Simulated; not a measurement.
# AlHO2 — ¹⁷O NMR of the central transition

Cell: a COD entry, ions relaxed with PBE at fixed cell.

Space group Pnma (No. 62); a = 9.3690, b = 2.8281, c = 4.3540 Å.

| site | Wyckoff | site symmetry | x | y | z |
| --- | --- | --- | --- | --- | --- |
| Al | 4c | .m. | 0.8579 | 0.2500 | 0.0495 |
| H | 4c | .m. | 0.0939 | 0.2500 | 0.4180 |
| O9 | 4c | .m. | 0.1961 | 0.2500 | 0.6998 |
| O13 | 4c | .m. | 0.0551 | 0.2500 | 0.1992 |

One atom of each set is listed.

All values are calculated (DFT, r2SCAN, plane waves and PAW, scalar-relativistic, 500 eV cutoff, Γ-centred 3×8×6 k-points, Fermi–Dirac smearing 0.02 eV), not measured.

¹⁷O has I = 5/2 and Q = -25.58 mb (Pyykkö 2018); at 11.7 T its Larmor frequency is ν₀ = 67.6 MHz. Only the quadrupole interaction is simulated: positions count from each site's isotropic chemical shift, and J coupling is left out, as are shift anisotropy and dipolar coupling, which fast spinning averages.

**Question.** Give C_Q, η, the quadrupolar product P_Q = |C_Q|(1 + η²/3)^½, the second-order isotropic shift and the breadth of the pattern (fast magic-angle spinning) for each O site.

**Answer.** 

```json
{"site": "O9", "first shell": "3 Al at 1.86 Å; also 3 H at 1.56–2.60 Å", "C_Q (MHz)": "1.58", "η": "0.57", "P_Q (MHz)": "1.66", "δ_QIS (ppm)": "-3.62", "breadth (kHz)": "0.567"}
{"site": "O13", "first shell": "1 H at 1.02 Å, 3 Al at 1.96 Å; also 1 Al at 3.04 Å", "C_Q (MHz)": "-4.83", "η": "0.11", "P_Q (MHz)": "4.84", "δ_QIS (ppm)": "-30.7", "breadth (kHz)": "4.59"}
```

δ_QIS = −(ν_Q²/30ν₀²)[I(I+1) − 3/4](1 + η²/3) × 10⁶ ppm with ν_Q = 3|C_Q|/[2I(2I−1)]; it falls as 1/B₀² in ppm, and the breadth as 1/B₀ in kHz.

At O9 V_zz stands upright on the plane through its three neighbours (within 5°). At O13 V_zz points along its shortest bond, to H (within 4°).

The largest force is 0.4 eV/Å, so the atoms aren't at the calculated equilibrium and relaxing them would move these values. The entry's hydrogen positions were far off; the other atoms hardly move on relaxation.

Hardware: 1 thread of Arm Neoverse V2 (aarch64; 8 cores open to the job, memory cap 2.5 GiB, no GPU), a shared host with a load of 0.7 a core. Wall time 35 s, CPU time 35 s, peak memory 0.69 GiB.
